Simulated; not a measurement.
Theory: DFT PBE, scalar-relativistic, plane waves, PAW. Cutoff 420 eV, Γ-centred meshes of about 0.25 Å⁻¹ or finer for metals and 0.3 Å⁻¹ for insulators (2π included), Gaussian smearing. No spin polarisation.

This relaxed ZrH₂Cl₄ cell comes from a structure search over trial cells.

Space group P2/c (No. 13). a = 9.367 Å, b = 8.271 Å, c = 6.355 Å, α = 90.00°, β = 99.58°, γ = 90.00°
| atom | site | symmetry | x | y | z |
| --- | --- | --- | --- | --- | --- |
| Zr | 2e | 2 | 0.0000 | 0.1496 | 0.2500 |
| H | 4g | 1 | 0.5282 | 0.1320 | 0.7995 |
| Cl | 4g | 1 | 0.8314 | 0.3311 | 0.0713 |
| Cl | 4g | 1 | 0.8516 | 0.0962 | 0.5374 |

Question: Is this structure dynamically stable?

Answer: As far as tested, yes. The phonons at Γ show no imaginary mode. After random moves of the atoms it relaxes back. Other q points weren't tested. The optical modes at Γ run from 12 to 4310 cm⁻¹ without the long-range field that lifts LO modes in polar insulators. Zr is surrounded by 2 Cl at 2.33 Å, 2 Cl at 2.51 Å and 2 Cl at 2.70 Å; H has 1 H at 0.75 Å; Cl on its first site has 1 Zr at 2.33 Å; Cl on its second site is surrounded by 1 Zr at 2.51 Å and 1 Zr at 2.70 Å.

Weakly bound directions are ill-defined at this level, which has no dispersion term.

Wall-clock times, where recorded: PBE cell relaxation (14 atoms), 11 min on one thread; PBE phonon run, 11 min on 3 threads. They ran on Arm Neoverse V2. The times give a sense of scale, and aren't a controlled comparison. The hosts were shared, so the times are rough. The program was a development build.
